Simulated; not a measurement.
# BaNiBi₂O₅: settings compared

Launch command:

```bash
dft run input.yaml --threads 1 --pin off --max-ram 2560MiB --backend cpu --events-out ev --progress --plain --runs-dir out
```

Input:

```yaml
crystal:
  lattice:
    - [0.0, 5.990337, 0.0]
    - [3.844045, 0.0, 0.0]
    - [1.922022, 2.995168, -5.938075]
  atoms:
    - { symbol: Ba, position: [0.0, 0.0, 0.0] }
    - { symbol: Bi, position: [0.7033, 0.2033, 0.5934] }
    - { symbol: Bi, position: [0.2967, 0.7967, 0.4066] }
    - { symbol: Ni, position: [0.5, 0.5, 0.0] }
    - { symbol: O, position: [0.5, 0.0, 0.0] }
    - { symbol: O, position: [0.11, 0.353, 0.294] }
    - { symbol: O, position: [0.596, 0.353, 0.294] }
    - { symbol: O, position: [0.89, 0.647, 0.706] }
    - { symbol: O, position: [0.404, 0.647, 0.706] }
  symmetry: { tolerance: 0.0003 }
kpoints:
  mp_grid: { grid: [5, 5, 5], shift: [0, 0, 0] }
magnetization:
  spin_polarized: false
scf:
  occupations: { method: fermi_dirac }
hamiltonian:
  pseudopotentials: { kind: paw }
  xc: pbe
  hubbard:
    projectors: all-electron-ortho-atomic
    sites: [{ species: Ni, l: d, u_eff: 3.64 }]
basis:
  ecutwfc: 420
output:
  forces: true
  stress: true
  eigenvalues: true
  write_density: true
  write_potential: true
  elf: true
  volumetric_format: npy
```

Origin of the cell: a known structure type with other elements, at an estimated volume, so it need not be a known compound.

The smearing width isn't typed, so it takes its default of 0.1 eV.

Output of this run (shortened):

```
SCF iter   1: F=—  HF=-39427.095120 eV  Δρ=2.09e-1  dr2=6.18e1  defer=27
SCF iter   2: F=—  HF=-39424.712183 eV  Δρ=3.09e-1  dr2=9.66e1  defer=48
SCF iter   3: F=—  HF=-39418.736823 eV  Δρ=5.50e-2  dr2=5.02e0  defer=1
SCF iter   4: F=—  HF=-39417.980736 eV  Δρ=3.65e-2  dr2=4.35e0  defer=43
SCF iter   5: F=—  HF=-39417.776439 eV  Δρ=6.54e-2  dr2=4.64e0  defer=52
[… 9 lines left out …]
SCF iter  15: F=—  HF=-39417.240050 eV  Δρ=2.96e-4  dr2=1.11e-4  defer=30
SCF iter  16: F=—  HF=-39417.240015 eV  Δρ=5.66e-5  dr2=2.96e-6  defer=30
SCF iter  17: F=—  HF=-39417.240030 eV  Δρ=1.69e-5  dr2=3.25e-7  defer=30
SCF iter  18: F=—  HF=-39417.240030 eV  Δρ=1.02e-5  dr2=1.22e-7
SCF iter  19: F=-39417.240030 eV  HF=-39417.240030 eV  Δρ=2.53e-6  dr2=9.03e-9
SCF 1 converged in 19 iterations: F = -39417.240030 eV  dr2 = 9.03e-9
SCF converged after 19 iterations
Free energy (F): -39417.240030 eV
Harris-Foulkes:  -39417.240030 eV  (|F-HF|=5.20e-9)
Internal energy: -39417.155659 eV  (E = F + TS)
E sigma→0 (E₀):  -39417.197844 eV
Entropy (-TS):   -0.084371 eV (-9.375 meV/atom)
Fermi energy:    11.597849 eV
--- Per-component energies (eV) ---
  E_band       = -492.349636
  E_kinetic    = 1922.558814
  E_local      = -10019.564701  (includes V_loc(G=0)·N_el)
  E_nonlocal   = 2072.662200
  E_hartree    = 3936.578821
  E_xc         = -926.880809
  E_vxc        = -1006.766868  (∫ρ·V_xc dr)
  E_hubbard    = 1.331275  (on-site DFT+U / exact-exchange correction)
  E_vhub       = -13.025615  (the Hubbard potential's part of the band-sum identity)
  E_paw        = -28975.967290  (= ΣΔE_a)
  E_vpaw       = -1321.385727  (= ΣTr[D̂ρ^β])
  E_aug_tail   = 0.011463  (compensation charges beyond the density's cutoff)
  E_ewald      = -7427.885434
  E_smearing   = -0.084371  (= −TS)
  Σ components = -39417.240030   (vs F -39417.240030, Δ=0.00e0)
--- Forces (eV/Å), atoms counted from 1 ---
  atom   1  Ba     0.000000    -0.000000     0.000000
[… 4 lines left out …]
  atom   6  O      0.000000    -0.055185     0.446385
  atom   7  O      0.000000     0.055185     0.446385
  atom   8  O     -0.000000     0.055185    -0.446385
  atom   9  O     -0.000000    -0.055185    -0.446385
  max |Σ_I F_I| component: 5.55e-17 eV/Å
--- Stress (GPa, compression-positive) ---
       -2.706723       0.000000       0.000000
        0.000000      -0.345498       0.000000
        0.000000       0.000000       2.961958
  P = ⅓ Tr σ = -0.0301 GPa (-0.301 kbar)
Occupation matrices written to <dir>
```

The same input was run again with these changes:

1. `kpoints.mp_grid.shift` [0, 0, 0] → [0.5, 0.5, 0.5]
2. `basis.ecutwfc` 420 → "400 eV"; `hamiltonian.hubbard` { projectors: all-electron-ortho-atomic, sites: [{ species: Ni, l: d, u_eff: 3.64 }] } → { sites: [{ species: Ni, l: d, u_eff: 8.0 }], double_counting: fll }
3. `hamiltonian.xc` pbe → revpbe
4. `accuracy` default → medium

```csv
run,end,SCF iterations,P (GPa),max force component (eV/Å),moment (μB),ΔE(σ→0) (meV/atom)
base,converged,19,-0.03,0.446,–,0
1,converged,20,0.04,0.431,–,4.96
2,converged,18,0.87,0.419,–,–
3,converged,19,2.52,0.438,–,–
4,converged,19,-0.03,0.446,–,0.00
```

Energies are compared only where functional, datasets, charge and starting cell are the same.

Caveats of the base run: no spin polarisation, so a magnetic state may lie lower; no spin-orbit coupling, though heavy elements are present; the k mesh is coarse if the cell is a metal.

Run 1: the k mesh keeps only part of the crystal's symmetry.
Run 2: the cutoff lies below the datasets' advice.
Run 3: forces of this functional can be a tenth off on datasets made under PBE.

Time of the base run: 33 s on 1 thread of Arm Neoverse V2, on a shared host, peak memory 0.61 GiB, from the program's own first density.
